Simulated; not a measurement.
Levels of theory for Y3GaN4 (ordering on wurtzite)

All numbers come from a plane-wave code. No magnetic order. The prototype was imposed, so other structures may be more stable.

Y3GaN4 as one 8-atom ordering (P3m1) on the wurtzite lattice, relaxed with r2SCAN. Space group P3m1 (No. 156), trigonal; conventional cell a = 3.751 Å, c = 10.781 Å, 16.42 Å³ an atom. Ga has 4 N at 1.91–2.20 Å; Y has 4 N at 2.24–2.29 Å; Y has 5 N at 2.21–2.70 Å; Y has 4 N at 2.25–2.31 Å; N has 1 Ga at 1.91 Å and 3 Y at 2.21 Å; N has 4 Y at 2.25–2.29 Å; N has 4 Y at 2.24–2.31 Å; N has 3 Ga at 2.20 Å and 2 Y at 2.31–2.70 Å.

```cif
data_structure
_symmetry_space_group_name_H-M 'P3m1'
_symmetry_Int_Tables_number 156
_cell_length_a 3.7508
_cell_length_b 3.7508
_cell_length_c 10.7808
_cell_angle_alpha 90.000
_cell_angle_beta 90.000
_cell_angle_gamma 120.000
_cell_volume 131.35
loop_
_atom_site_label
_atom_site_type_symbol
_atom_site_symmetry_multiplicity
_atom_site_Wyckoff_symbol
_atom_site_fract_x
_atom_site_fract_y
_atom_site_fract_z
_atom_site_occupancy
Ga1 Ga 1 b 0.33333 0.66667 0.00369 1
Y1 Y 1 b 0.33333 0.66667 0.48639 1
Y2 Y 1 c 0.66667 0.33333 0.22032 1
Y3 Y 1 c 0.66667 0.33333 0.75547 1
N1 N 1 b 0.33333 0.66667 0.18079 1
N2 N 1 b 0.33333 0.66667 0.69897 1
N3 N 1 c 0.66667 0.33333 0.43428 1
N4 N 1 c 0.66667 0.33333 0.97010 1
```

Relaxed lattice by functional, symmetry kept:
```json
{"functional": "PBE", "k mesh": "12×12×2", "a (Å)": "3.763", "c (Å)": "10.854", "volume (Å³/atom)": "16.64"}
{"functional": "r2SCAN", "k mesh": "12×12×2", "a (Å)": "3.751", "c (Å)": "10.781", "volume (Å³/atom)": "16.42"}
```

On this one geometry the levels give:
```csv
level,k mesh,gap (eV),kind,edges,least direct gap (eV),rough cost
PBE,12×12×4,0.90,indirect,L → Γ,1.36,60 core-seconds
PBE+SOC,12×12×4,0.89,indirect,L → Γ,1.36,5 core-minutes
r2SCAN,12×12×4,1.15,indirect,L → Γ,1.62,70 core-seconds
HSE06,6×6×2,1.80,indirect,L → Γ,2.25,7 core-minutes
PBE0,6×6×2,2.47,indirect,L → Γ,2.91,7 core-minutes
```
PBE, PBE+SOC: smearing of 0.02 eV; the others have fixed occupations.
Wave cutoffs: 420 eV, 500 eV (r2SCAN).
Costs come from shared machines and give only the order; PBE's includes the band path. The runs had 4 threads of Arm Neoverse V2, on a shared host.

With HSE06 the valence top lies at L and the conduction bottom at Γ, 1.80 eV higher; the smallest vertical gap, at Γ, is 2.25 eV. Spin-orbit coupling changes the PBE gap by -0.004 eV, to 0.89 eV.

r2SCAN covers 28 % of the step from PBE to HSE06, while HSE06 needs about 6 times r2SCAN's rough cost (on a coarser mesh). For gaps to 0.1 eV, spin-orbit coupling (up to 0.01 eV here) can be left out. All these functionals give a gap of the same kind, indirect.

r2SCAN (ground state on 6×6×2): ε∞: 6.54 along x and y, 6.15 along z. Born charges, averaged over directions: Ga +2.95, Y +2.96 to +3.26, N -3.16 to -2.92 e.

Only the levels marked +SOC include spin-orbit coupling.
